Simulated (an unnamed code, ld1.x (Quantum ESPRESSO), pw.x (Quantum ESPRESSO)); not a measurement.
**From atom to crystal: TM potential for tantalum (Ta)**

ld1.x (Quantum ESPRESSO) 7.5 input, shortened:

```
&input
   title='Ta', zed=73., rel=1, dft='PBE', iswitch=3,
   config='[Xe] 4f14 5d3 6s0 6p0'
 /
 &inputp
   pseudotype=2, tm=.true., lloc=0,
   nlcc=.true., new_core_ps=.true.
 /
3
6P  2  1   0.00   0.00  2.85  2.85  0.0
5D  3  2   3.00   0.00  2.10  2.10  0.0
6S  1  0   0.00   0.00  2.45  2.45  0.0
 &test
   configts(1)='5d3 6s0 6p0'
 /
```

Atomic tests: cutoffs needed: 30 Ry and 35 Ry (the cutoffs (Ry, on a coarse ladder) from which the occupation-weighted sum of valence levels, in a spherical-Bessel basis at the reference potential, stays within 10 and 1 mRy of its value at 400 Ry); ghost test: no extra level below or beside the all-electron valence levels (p, d, s, f tested) (spherical-Bessel basis up to 400 Ry, 20 bohr box); largest excitation error: -179 meV (all-electron minus pseudo) for 5d2 6s0 6p0, out of 7 test configurations.

Crystal test: fcc Ta in pw.x 7.5, no spin, 13³ k-points, Fermi–Dirac smearing 0.01 Ry, cutoffs 50/200 Ry. The reference is all-electron LAPW (unnamed code) with the same functional, mesh and smearing; V0 and B0 come from Birch–Murnaghan fits to the pressures at five volumes. Errors are pseudo minus all-electron; Δ is the rms difference of the E(V) curves that follow from these fits, minima aligned, over ±6 % about the mean V0. Mesh and smearing are coarse, so the numbers serve the comparison and aren't converged zero-temperature values; the lattice is a test structure that the element need not adopt.

All-electron: a0 = 4.224 Å (V0 = 18.84 Å³/atom), B0 = 188.4 GPa.

**Question.** How far does the potential miss the all-electron equation of state?

**Answer.** mean pressure error (GPa): +2.62; a0 (Å): 4.243; a0 error (%): +0.44; B0 error (%): +3.5; Δ (meV/atom): 10.7.

```json
{"V (Å³/atom)": "17.984", "P all-electron (GPa)": "9.60", "P pseudo (GPa)": "13.12"}
{"V (Å³/atom)": "18.458", "P all-electron (GPa)": "4.06", "P pseudo (GPa)": "7.06"}
{"V (Å³/atom)": "18.931", "P all-electron (GPa)": "-0.85", "P pseudo (GPa)": "1.70"}
{"V (Å³/atom)": "19.404", "P all-electron (GPa)": "-5.22", "P pseudo (GPa)": "-3.05"}
{"V (Å³/atom)": "19.878", "P all-electron (GPa)": "-9.10", "P pseudo (GPa)": "-7.25"}
```

**Question.** At the middle volume, how do free energy and pressure move when the wave cutoff is lowered (ecutrho kept at four times it)?

**Answer.**

```csv
cutoff (Ry),shift of F (meV/atom),shift of P (GPa)
22,+411.4,-15.77
30,+18.1,-1.29
40,+1.3,+0.02
```

Input at the middle volume:

```
&control
  calculation='scf', prefix='x', pseudo_dir='./', outdir='./tmp', tstress=.true., disk_io='low'
/
&system
  ibrav=0, nat=1, ntyp=1, ecutwfc=50, ecutrho=200, nbnd=9,
  occupations='smearing', smearing='fd', degauss=0.01
/
&electrons
  conv_thr=1e-09, mixing_beta=0.4, electron_maxstep=70
/
ATOMIC_SPECIES
Ta 1.0 Ta.UPF
CELL_PARAMETERS angstrom
  0.00000000 2.11534489 2.11534489
  2.11534489 0.00000000 2.11534489
  2.11534489 2.11534489 0.00000000
ATOMIC_POSITIONS crystal
Ta 0.0000 0.0000 0.0000
K_POINTS automatic
13 13 13 0 0 0
```

```bash
pw.x < Ta.scf.in > Ta.scf.out
```

Lines of the output:

```
Message from routine setup:
     using ibrav=0 with symmetry is DISCOURAGED, use correct ibrav instead
     lattice parameter (alat)  =       5.6532  a.u.
     unit-cell volume          =     127.7527 (a.u.)^3
     number of electrons       =         5.00
     number of Kohn-Sham states=            9
     kinetic-energy cutoff     =      50.0000  Ry
     charge density cutoff     =     200.0000  Ry
     scf convergence threshold =      1.0E-09
     Exchange-correlation= PBE
     number of k points=    84  Fermi-Dirac smearing, width (Ry)=  0.0100
     iteration #  1     ecut=    50.00 Ry     beta= 0.40
     total energy              =     -31.81164540 Ry
     estimated scf accuracy    <       0.79518113 Ry
     iteration #  2     ecut=    50.00 Ry     beta= 0.40
     total energy              =     -31.70559391 Ry
     estimated scf accuracy    <       0.19269921 Ry
     iteration #  3     ecut=    50.00 Ry     beta= 0.40
     total energy              =     -31.74012259 Ry
     estimated scf accuracy    <       0.00420714 Ry
     iteration #  4     ecut=    50.00 Ry     beta= 0.40
     total energy              =     -31.74107889 Ry
     estimated scf accuracy    <       0.00010627 Ry
     iteration #  5     ecut=    50.00 Ry     beta= 0.40
     total energy              =     -31.74104024 Ry
     estimated scf accuracy    <       0.00019681 Ry
     iteration #  6     ecut=    50.00 Ry     beta= 0.40
     total energy              =     -31.74106591 Ry
     estimated scf accuracy    <       0.00000115 Ry
     iteration #  7     ecut=    50.00 Ry     beta= 0.40
     total energy              =     -31.74106637 Ry
     estimated scf accuracy    <       0.00000008 Ry
     iteration #  8     ecut=    50.00 Ry     beta= 0.40
     total energy              =     -31.74106637 Ry
     estimated scf accuracy    <          4.6E-09 Ry
     iteration #  9     ecut=    50.00 Ry     beta= 0.40
     the Fermi energy is    11.6049 ev
!    total energy              =     -31.74106637 Ry
     estimated scf accuracy    <          4.5E-10 Ry
     smearing contrib. (-TS)   =      -0.00548186 Ry
     The total energy is F=E-TS. E is the sum of the following terms:
     one-electron contribution =       8.31840877 Ry
     hartree contribution      =       0.05533119 Ry
     xc contribution           =     -25.77239208 Ry
     ewald contribution        =     -14.33693239 Ry
     convergence has been achieved in   9 iterations
          total   stress  (Ry/bohr**3)                   (kbar)     P=       17.00
```

The run at the middle volume (84 k-points, 9 iterations) took about 5.9 s on one core of a shared host (Neoverse-V1, 32 threads, 247 GiB, load 12).
